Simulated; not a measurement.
Level of theory: DFT PBE, scalar-relativistic, plane waves, PAW. All cells share a 420 eV cutoff and Γ-centred k meshes spaced at most about 0.3 Å⁻¹ (about 0.25 or finer for metals, 2π included). No spin polarisation.

Temperature and zero-point effects are left out.

**Question.** Order these relaxed structures of BiTe3O2 by energy, lowest first, with the energy over the lowest of them.
A.

```xyz
6
Lattice="7.4737 0.0000 0.0000 -3.7369 6.4724 0.0000 0.0000 0.0000 3.1308" Properties=species:S:1:pos:R:3 pbc="T T T"
Bi    0.0000    0.0000    1.5654
Te   -1.8684    3.2362    0.0000
Te    3.7369    0.0000    0.0000
Te    1.8684    3.2362    0.0000
O     0.0000    4.3150    0.0000
O     3.7369    2.1575    0.0000
```

B.

```xyz
6
Lattice="3.7235 0.0000 0.0000 -1.8618 3.2247 0.0000 0.0000 0.0000 12.7622" Properties=species:S:1:pos:R:3 pbc="T T T"
Bi    0.0000    0.0000    0.0000
Te    0.0000    2.1498    2.2262
Te    1.8618    1.0749   10.5361
Te    0.0000    0.0000    6.3811
O     0.0000    2.1498    7.2288
O     1.8618    1.0749    5.5334
```

**Answer.** A (0 meV/atom), B (30 meV/atom). Forms: A P6/mmm; B P-3m1. Both come from invented guesses.

The k mesh leaves some 4 meV/atom of noise in the energy of each metallic cell. Weakly bound directions are ill-defined at this level, which has no dispersion term (P-3m1), and this can change margins and order among such cells. These runs have no spin–orbit coupling, which can matter for Bi and Te. In P6/mmm, P-3m1 an odd number of electrons in the primitive cell allows no gap without spin; a larger cell or a magnetic state could open one. Cells relaxed within their symmetry can be saddle points. Some candidate types were left out of the draw beforehand, so a known form may be missing.
